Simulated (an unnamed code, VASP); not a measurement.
## Two plane-wave programs on SnS

INCAR

```
PREC = Accurate
ENCUT = 520
EDIFF = 1E-7
ISMEAR = 1
SIGMA = 0.2
LREAL = False
LASPH = True
NELM = 80
ALGO = Normal
ISIF = 2
LWAVE = False
LCHARG = False
GGA = PS
NBANDS = 17
```

Contents of KPOINTS:

```
regular mesh
0
Gamma
  6 6 6
```

Contents of POSCAR:

```
SnS
1.0
    0.0000000000      2.9035652234      2.9035652234
    2.9035652234      0.0000000000      2.9035652234
    2.9035652234      2.9035652234      0.0000000000
Sn S
1 1
Direct
    0.0000000000      0.0000000000      0.0000000000
    0.5000000000      0.5000000000      0.5000000000
```

Input for the unnamed code:

```yaml
crystal:
  lattice:
    - [0.0, 2.9035652234, 2.9035652234]
    - [2.9035652234, 0.0, 2.9035652234]
    - [2.9035652234, 2.9035652234, 0.0]
  atoms:
    - { symbol: Sn, position: [0.0, 0.0, 0.0] }
    - { symbol: S, position: [0.5, 0.5, 0.5] }
kpoints:
  mp_grid: { grid: [6, 6, 6] }
hamiltonian:
  xc: pbesol
scf:
  occupations: { method: methfessel_paxton, width: 0.2 }
  n_extra_bands: 4
output:
  forces: true
  stress: true
  eigenvalues: true
```

Alike in both runs: task single point; functional PBEsol; k mesh 6 × 6 × 6; occupations methfessel-paxton of order 1, width 0.2 eV; no spin polarisation.

|  | VASP | unnamed code |
| --- | --- | --- |
| version | VASP 6.6.1 | unnamed code |
| potentials or method | VASP PAW PBE potentials, release 64 (Sn_d, S) | plane waves |
| plane-wave cutoff (eV) | 520 | 420 |
| valence electrons in the cell | 20 | 20 |

```tsv
	VASP	unnamed code	unnamed code less VASP
pressure (GPa)	-2.4	-2.4	-0.01
```

Caveats: the PAW data sets were made with another functional, which shifts forces and pressure a little (VASP); spin-orbit coupling is left out, which moves the levels of the heavy elements. A k mesh can miss the band edges.

Cost of the runs:

|  | unnamed code | VASP |
| --- | --- | --- |
| wall time | 0.57 s | not given |
| run on | 4 threads | 1 core |
| processor | Arm Neoverse V2 | Intel Xeon Platinum 8259CL (Skylake/Cascade Lake) |
| launch command | `dft run input.yaml --threads 4 --pin off --max-ram 3686MiB --backend cpu --events-out ev --progress --plain --runs-dir out` | `mpirun -np 1 vasp_std > vasp.out` |

Each time is that of a single run on a host shared with other jobs, which can slow it. A time includes anything else that the run computed. The unnamed code was a development build.
